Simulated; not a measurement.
All numbers below come from DFT PBE, scalar-relativistic, plane waves, PAW. Cutoff 420 eV, Γ-centred meshes of about 0.25 Å⁻¹ or finer for metals and 0.3 Å⁻¹ for insulators (2π included), Gaussian smearing. No spin polarisation.

These are static total energies at zero pressure.

Compare these two cells of Ca₃Sn₃N₂, each relaxed at this level.

A. Space group P-3m1 (No. 164), trigonal, a = 3.610 Å, c = 16.019 Å. Around Ca on a site of symmetry -3m lie 6 N at 2.60 Å, 6 Ca at 3.34 Å and 6 Ca at 3.61 Å; Ca on a site of symmetry 3m has 3 N at 2.33 Å, 3 Ca at 3.34 Å, 6 Ca at 3.61 Å and 3 Sn at 3.65 Å; Sn on a site of symmetry 3m is surrounded by 3 Sn at 3.18 Å, 6 Sn at 3.61 Å, 3 Ca at 3.65 Å and 1 N at 4.04 Å; Sn on a site of symmetry -3m has 6 Sn at 3.18 Å and 6 Sn at 3.61 Å; around N lie 3 Ca at 2.33 Å, 3 Ca at 2.60 Å, 9 N at 3.61–3.75 Å and 1 Sn at 4.04 Å.

B. Space group P4/mmm (No. 123), tetragonal, a = 3.677 Å, c = 13.246 Å. Ca on a site of symmetry 4/mmm is surrounded by 2 N at 2.39 Å and 12 Ca at 3.58–3.68 Å; around Ca on a site of symmetry 4mm lie 4 N at 2.60 Å, 4 Sn at 3.34 Å, 8 Ca at 3.58–3.68 Å and 1 Sn at 4.16 Å; Sn on a site of symmetry 4mm has 1 N at 2.18 Å, 4 Sn at 3.32 Å and 4 Ca at 3.34 Å; Sn on a site of symmetry 4/mmm is surrounded by 8 Sn at 3.32 Å, 4 Sn at 3.68 Å and 2 Ca at 4.16 Å; around N lie 1 Sn at 2.18 Å, 1 Ca at 2.39 Å and 4 Ca at 2.60 Å.

Question: Which form is favoured at zero pressure, and by what margin per atom?

Answer: A is lower, by 82 meV/atom. A has space group P-3m1 (No. 164), 22.6 Å³/atom and no gap on its mesh; B has space group P4/mmm (No. 123), 22.4 Å³/atom and no gap. Both come from trial cells of a structure search.

With atoms moved at random, A came back, yet its phonons dip to 18i cm⁻¹, so its stability is open. With atoms moved at random, B came back.

Wall time of the runs, where recorded: PBE cell relaxation (2 runs, 8 atoms), 55 s to 1.7 min each on one thread; PBE phonon run, 6.5 min on 3 threads. They ran on Intel Xeon 6975P-C (Granite Rapids). Launch command of the longest: `dft run input.yaml --threads 3 --pin off --max-ram 7680MiB --backend cpu --events-out ev --progress --plain --runs-dir out`. This isn't a like-for-like benchmark. The hosts were shared, and the program was a development build.
